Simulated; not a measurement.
The calculation used DFT PBE, scalar-relativistic, plane waves, PAW. Cutoff 420 eV, Γ-centred meshes of about 0.25 Å⁻¹ or finer for metals and 0.3 Å⁻¹ for insulators (2π included), Gaussian smearing. These runs have no spin polarisation.

These are static total energies at zero pressure.

Two forms of NiGe3 were relaxed alike.

A.

Space group P6_3/mmc (No. 194). a = 3.143 Å, b = 3.143 Å, c = 15.487 Å, α = 90.00°, β = 90.00°, γ = 120.00°
```json
{"atom": "Ni", "site": "2a", "symmetry": "-3m.", "x": "0.0000", "y": "0.0000", "z": "0.0000"}
{"atom": "Ge", "site": "4f", "symmetry": "3m.", "x": "0.3333", "y": "0.6667", "z": "0.1052"}
{"atom": "Ge", "site": "2d", "symmetry": "-6m2", "x": "0.3333", "y": "0.6667", "z": "0.7500"}
```

B.

Space group P4/mmm (No. 123). a = 2.955 Å, b = 2.955 Å, c = 7.474 Å, α = 90.00°, β = 90.00°, γ = 90.00°
| atom | site | symmetry | x | y | z |
| --- | --- | --- | --- | --- | --- |
| Ni | 1d | 4/mmm | 0.5000 | 0.5000 | 0.5000 |
| Ge | 2g | 4mm | 0.0000 | 0.0000 | 0.7010 |
| Ge | 1c | 4/mmm | 0.5000 | 0.5000 | 0.0000 |

**Question.** Which is lower in energy, and by how much?

**Answer.** B is lower, by 10 meV/atom. A has space group P6_3/mmc (No. 194), 16.6 Å³/atom and no gap on its mesh; B has space group P4/mmm (No. 123), 16.3 Å³/atom and no gap. Counting Ge atoms around Ni (those within 1.25 times the shortest such distance or 1.15 times the sum of covalent radii), A has Ni 6 and B has Ni 8. Even the lower one lies +0.09 eV/atom against the reference forms of the elements (uncorrected), so neither is stable at this level. Both come from trial cells of a structure search, whose lowest cell (P4/mmm, 17.2 Å³/atom) lies 80 meV/atom below the lower of the two.

The k mesh leaves some 4 meV/atom of noise in the energy of each metallic cell. Trial moments fell under 0.15 μB along the way in P6_3/mmc and P4/mmm; another start might hold them. With atoms moved at random, A came back. B had no clear such test and can be a saddle point. Some types were kept out of the candidates beforehand, so the set may lack a known form.

Run times: 5 of the runs behind this (PBE cell relaxation; inputs of 4 to 8 atoms) took 50 s to 1.9 min of wall time each (median 1.7 min), on one thread of Intel Xeon Platinum 8259CL (Skylake/Cascade Lake). Launch command: `dft run input.yaml --threads 1 --pin off --max-ram 2560MiB --backend cpu --events-out ev --progress --plain --runs-dir out`. The hosts were shared with other jobs. The program was a development build.
